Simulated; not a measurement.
An input:

```yaml
crystal:
  lattice:
    - [0.0, 2.6780858718, 2.6780858718]
    - [2.6780858718, 0.0, 2.6780858718]
    - [2.6780858718, 2.6780858718, 0.0]
  atoms:
    - { symbol: Ru, position: [0.125, 0.125, 0.125] }
    - { symbol: Ru, position: [0.875, 0.875, 0.875] }
hamiltonian:
  xc: lda
  pseudopotentials:
    kind: paw_fr
    paw:
      Ru: "pseudopotentials/Ru.paw"
basis:
  ecutwfc: 420
  fft_grid_basis: typed
kpoints:
  mp_grid: { grid: [10, 10, 10], shift: [0, 0, 0] }
magnetization:
  noncollinear: true
  spin_orbit: true
scf:
  occupations: { method: fermi_dirac, width: 0.1 }
```

Terminal output

```
Warning: the record states the generating functional pbe (its physics header spells it `PBE`), which answers neither for hamiltonian.xc's functional nor for the lda family's — results may be inconsistent (PPs are generated against a specific XC)
Engine: dft, aarch64-unknown-linux-gnu
Pseudopotentials: kind: paw_fr
Pseudopotential: Ru, paw_fr, valence charge 16, recommended cutoff 420 eV (normal) 
Functional definition: SPW92
  exchange = slater_x
  correlation = pw_c
non-collinear run that drives no moment, with spin-orbit: no starting moment large enough to seed its density (crystal.atoms[].spin), no starting occupations that ask for one, no magnetisation constraint and no magnetic field, so the semilocal B_xc is pinned to zero
Crystal: 2 atoms, lattice volume = 38.415 Å³
Basis set: ecut = 420 eV, 749 PW (Γ)
Bands: 40, of which v1, the nominal top of the filled ones, is band 32 counted from 1 (31 counted from 0)
Symmetry: 48 space group operations + 48 with time reversal
Magnetic group: BNS 227.129 (UNI 1631), of the structure as read, at distance tolerance 3.4e-5 Å
k-points: 47 of 1000
Projection manifold: j_resolved (fully-relativistic pseudo-atomic orbitals)
Non-local potential: Ru, projectors of the file, l = 0: 3, l = 1: 4, l = 2: 4, l = 3: 2
PAW form: soft (Blöchl's): semilocal exchange-correlation on the pseudo side does not see the compensation charge
PAW frozen core: Ru, regenerated for the run's functional, and the local potential with it (the file was generated under x = pbe(κ = 0.804, μ = 0.2195149727645171), c = pbe(β = 0.06672455060314922))
PAW one-centre angular grid: Ru, 590 points (default); XC on 64 Gauss nodes
Initial density: superposition of atomic densities (chi_scale 0.1, normalization cell)
Initial wavefunctions: pseudopotential atomic-orbital guess
Functional: x = slater, c = lda
SCF iter   1: F=—  HF=-11517.525393 eV  |F-HF|=—  |Δ(HF+E_count)|=         —  Δρ=8.45e-2  dr2=2.12e0  dr2_m=0.00e0 (ungated)  ethr=3.10e-3  |M|=0.00e0 ∫|m|=0.00e0 μB  |m|>n=0.0e0 m-floor=0.0e0 τ_xc=0.0e0  β_m=0.30  ⟨swp⟩=7.2  Hψ=4422  notcnv=0
spin=Noncollinear: Kerker preconditioning applied to the charge; magnetization (m_x, m_y, m_z) channels mix plain (no charge-response kernel on spin).
SCF iter   2: F=—  HF=-11517.118738 eV  |F-HF|=—  |Δ(HF+E_count)|=   4.07e-1  Δρ=5.57e-2  dr2=8.49e-1  dr2_m=0.00e0 (ungated)  ethr=3.10e-3  |M|=0.00e0 ∫|m|=0.00e0 μB  |m|>n=0.0e0 m-floor=0.0e0 τ_xc=0.0e0  β_m=0.56  ⟨swp⟩=2.3  Hψ=1390  notcnv=0
SCF iter   3: F=—  HF=-11516.870321 eV  |F-HF|=—  |Δ(HF+E_count)|=   2.48e-1  Δρ=1.09e-2  dr2=2.17e-2  dr2_m=0.00e0 (ungated)  ethr=2.65e-3  |M|=0.00e0 ∫|m|=0.00e0 μB  |m|>n=0.0e0 m-floor=0.0e0 τ_xc=0.0e0  β_m=0.78  ⟨swp⟩=2.0  Hψ=1495  notcnv=0
SCF iter   4: F=—  HF=-11516.869607 eV  |F-HF|=—  |Δ(HF+E_count)|=   7.15e-4  Δρ=3.75e-3  dr2=3.76e-3  dr2_m=0.00e0 (ungated)  ethr=6.77e-5  |M|=0.00e0 ∫|m|=0.00e0 μB  |m|>n=0.0e0 m-floor=0.0e0 τ_xc=0.0e0  β_m=0.89  ⟨swp⟩=2.0  Hψ=1924  notcnv=0
SCF iter   5: F=—  HF=-11516.868487 eV  |F-HF|=—  |Δ(HF+E_count)|=   1.12e-3  Δρ=4.07e-4  dr2=5.81e-5  dr2_m=0.00e0 (ungated)  ethr=1.17e-5  |M|=0.00e0 ∫|m|=0.00e0 μB  |m|>n=0.0e0 m-floor=0.0e0 τ_xc=0.0e0  β_m=0.94  ⟨swp⟩=2.4  Hψ=1514  notcnv=0
SCF iter   6: F=—  HF=-11516.868480 eV  |F-HF|=—  |Δ(HF+E_count)|=   6.71e-6  Δρ=9.71e-5  dr2=3.87e-6  dr2_m=0.00e0 (ungated)  ethr=1.82e-7  |M|=0.00e0 ∫|m|=0.00e0 μB  |m|>n=0.0e0 m-floor=0.0e0 τ_xc=0.0e0  β_m=0.97  ⟨swp⟩=2.6  Hψ=1595  notcnv=0
SCF iter   7: F=—  HF=-11516.868480 eV  |F-HF|=—  |Δ(HF+E_count)|=   7.02e-8  Δρ=1.70e-5  dr2=1.26e-7  dr2_m=0.00e0 (ungated)  ethr=1.21e-8  |M|=0.00e0 ∫|m|=0.00e0 μB  |m|>n=0.0e0 m-floor=0.0e0 τ_xc=0.0e0  β_m=0.99  ⟨swp⟩=2.3  Hψ=1573  notcnv=0
SCF iter   8: F=-11516.868480 eV  HF=-11516.868480 eV  |F-HF|=4.15e-10  |Δ(HF+E_count)|=   1.96e-8  Δρ=2.01e-6  dr2=8.49e-10  dr2_m=0.00e0 (ungated)  ethr=3.13e-10  |M|=0.00e0 ∫|m|=0.00e0 μB  |m|>n=0.0e0 m-floor=0.0e0 τ_xc=0.0e0  ⟨swp⟩=2.0  Hψ=1881  notcnv=0
SCF 1 converged in 8 iterations: F = -11516.868480 eV  dr2 = 8.49e-10
SCF converged after 8 iterations
Magnetization: |M| = 0.0000 μB,  M = (+0.0000, +0.0000, +0.0000) μB
Absolute magnetization: 0.0000 μB (∫|m|)
  site 0: m = (+0.0000, +0.0000, +0.0000) μB, |m| = 0.0000 μB  (R = 0.96 Å)
  site 1: m = (+0.0000, +0.0000, +0.0000) μB, |m| = 0.0000 μB  (R = 0.96 Å)
Free energy (F): -11516.868480 eV
Harris-Foulkes:  -11516.868480 eV  (|F-HF|=4.15e-10)
Internal energy: -11516.811723 eV  (E = F + TS)
E sigma→0 (E₀):  -11516.840102 eV
Entropy (-TS):   -0.056757 eV (-28.378 meV/atom)
Fermi energy:    14.947996 eV
--- Per-component energies (eV) ---
  E_band       = -371.115327
  E_kinetic    = 1031.474542
  E_local      = -3782.484919  (includes V_loc(G=0)·N_el)
  E_nonlocal   = 701.127698
  E_hartree    = 1303.398314
  E_xc         = -376.493243
  E_vxc        = -474.436004  (∫ρ·V_xc dr)
  E_paw        = -6687.594967  (= ΣΔE_a)
  E_vpaw       = -453.594050  (= ΣTr[D̂ρ^β])
  E_aug_tail   = -0.000505  (compensation charges beyond the density's cutoff)
  E_ewald      = -3707.387359
  E_core_change = 1.148717  (= ΣΔE_core)
  E_smearing   = -0.056757  (= −TS)
  E_closure    = 0.000000  (closes the sum)
  Σ components = -11516.868480   (vs F -11516.868480, Δ=0.00e0)
```

Run time: the run behind this (2 atoms in its input) took 4.9 s on 2 threads (processor not recorded). The program was a development build.
